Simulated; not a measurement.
Energy ranking of Li3TiO3 structures

Method: DFT PBE, scalar-relativistic, plane waves, PAW. Settings: cutoff 420 eV, Γ-centred meshes spaced at most about 0.3 Å⁻¹, and about 0.25 Å⁻¹ or finer for metals (2π included), Gaussian smearing. Spin is collinear in cells that carry moments; the others ran without spin or lost their moments.

Energies over the elements count from the elements' standard structures at the same level (O₂ as a molecule), with no fitted energy shifts.

Temperature and zero-point effects are left out. Larger cells and other orderings weren't all tried, so the list isn't exhaustive. The magnetic state reached may not be the lowest.

Invented guesses were relaxed alike, and ends that match in structure, energy and magnetic state were merged. ΔE counts from the first row. Coordination counts O atoms around Li and Ti (those within 1.25 times the shortest such distance or 1.15 times the sum of covalent radii, 1.27 where that leaves under three; a plus sign parts nearer from farther groups; a slash parts the counts of unlike sites). The ends were matched against large subsets of the Crystallography Open Database and the Materials Project, so a missing match doesn't prove that a structure is unreported.

| # | reached from | type and space group | atoms | Å³/atom | coordination | ΔE (meV/atom) | gap on mesh (eV) | moments | in databases |
| --- | --- | --- | --- | --- | --- | --- | --- | --- | --- |
| 1 | random cell | Pm-3m (No. 221) | 7 | 9.5 | Li 4, Ti 6 | 0 | 0.00 | none | no match |
| 2 | random cell | I4mm (No. 107) | 7 | 10.1 | Li 3+1/5, Ti 5 | 24 | 0.00 | parallel, 0.2 μB | no match |
| 3 | random cell | Cm (No. 8) | 7 | 12.1 | Li 1+2/4, Ti 4 | 113 | 0.00 | parallel, 0.3 μB | no match |

The lowest: Space group Pm-3m (No. 221), cubic, a = 4.052 Å. Li has 4 O at 2.03 Å, 4 Ti at 2.87 Å and 8 Li at 2.87 Å; around Ti lie 6 O at 2.03 Å and 12 Li at 2.87 Å; O is surrounded by 2 Ti at 2.03 Å and 4 Li at 2.03 Å. Its energy over the elements is −2.23 eV/atom. It lies below the elements, which doesn't yet make it stable against other compounds or structures. An observed structure of this formula, if there is one, may be missing.

```
CELL_PARAMETERS angstrom
4.05218 0.00000 0.00000
0.00000 4.05218 0.00000
0.00000 0.00000 4.05218
ATOMIC_POSITIONS crystal
Li 0.00000 0.50000 0.50000
Li 0.50000 0.00000 0.50000
Li 0.50000 0.50000 0.00000
Ti 0.00000 0.00000 0.00000
O 0.50000 0.00000 0.00000
O 0.00000 0.50000 0.00000
O 0.00000 0.00000 0.50000
```

The second: Space group I4mm (No. 107), tetragonal, a = 3.946 Å, c = 9.065 Å. Li on a site of symmetry 2mm is surrounded by 3 O at 1.99–2.09 Å, 1 O at 2.44 Å, 6 Li at 2.65–2.79 Å and 4 Ti at 2.92–3.09 Å; around Li on a site of symmetry 4mm lie 5 O at 2.00–2.05 Å, 4 Li at 2.65 Å and 4 Ti at 2.86 Å; Ti is surrounded by 1 O at 1.88 Å, 4 O at 1.99 Å and 12 Li at 2.86–3.09 Å; O on a site of symmetry 2mm is surrounded by 2 Ti at 1.99 Å and 3 Li at 2.00–2.09 Å; 1 more site not described. Counting O atoms around Li and Ti, the first has Li 4, Ti 6 and the second has Li 3+1/5, Ti 5. Cells relaxed within their symmetry can be saddle points.

```yaml
crystal:
  lattice:
    - [-1.97287, 1.97287, 4.53259]
    - [1.97287, -1.97287, 4.53259]
    - [1.97287, 1.97287, -4.53259]
  atoms:
    - { symbol: Li, position: [0.34054, 0.84054, 0.50000] }
    - { symbol: Li, position: [0.84054, 0.34054, 0.50000] }
    - { symbol: Li, position: [0.53545, 0.53545, 0.00000] }
    - { symbol: Ti, position: [0.10271, 0.10271, 0.00000] }
    - { symbol: O, position: [0.07118, 0.57118, 0.50000] }
    - { symbol: O, position: [0.57118, 0.07118, 0.50000] }
    - { symbol: O, position: [0.30983, 0.30983, 0.00000] }
```

Some candidate types were left out of the draw beforehand, so a known form may be missing.
